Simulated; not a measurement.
Below is a relaxed structure of SiGe₂. The cell was found from a structure generator's guess, not taken from experiment.

Computed with an electronic-structure code, DFT PBE+D3(BJ), scalar-relativistic, plane waves, PAW. Cutoff 420 eV, Γ-centred mesh, Gaussian smearing, no spin polarisation.

```xyz
6
Lattice="3.9372 0.0000 0.0000 -1.9686 3.4097 0.0000 0.0000 0.0000 9.9492" Properties=species:S:1:pos:R:3 pbc="T T T"
Si    1.9686    1.1366    7.8637
Si    0.0000    2.2731    2.0855
Ge    0.0000    2.2731    8.6873
Ge    1.9686    1.1366    5.4255
Ge    1.9686    1.1366    1.2619
Ge    0.0000    2.2731    4.5237
```

Energies over the elements count from the elements' standard structures at the same level, with no fitted energy shifts.

(1) What space group does it have?

(2) How far does it lie from the elements in energy?

(3) Is it a metal?

## Answers

(1) P-3m1 (No. 164). Conventional cell: a = 3.937 Å, c = 9.949 Å. Si is surrounded by 4 Ge at 2.42–2.44 Å; Ge on its first site has 3 Si at 2.42 Å; Ge on its second site has 1 Si at 2.44 Å and 3 Ge at 2.45 Å.

(2) +0.23 eV/atom. The separate elements lie lower, so it is unstable against them.

(3) Yes, bands cross the Fermi level on the 12×12×4 mesh.

The last run used a 12×12×4 mesh (in the run's order of axes) for its 6-atom cell and Gaussian smearing of 0.10 eV. A structure relaxed within its symmetry needn't be a true minimum.

Wall times with 6 atoms in the input, where recorded: PBE+D3(BJ) single point, 5 s; PBE+D3(BJ) cell relaxation (2 runs), 89 s to 2.4 min each. They ran on one thread of Arm Neoverse V2. The times give a sense of scale, and aren't a controlled comparison. The hosts were shared, so the times are rough. The program was a development build.
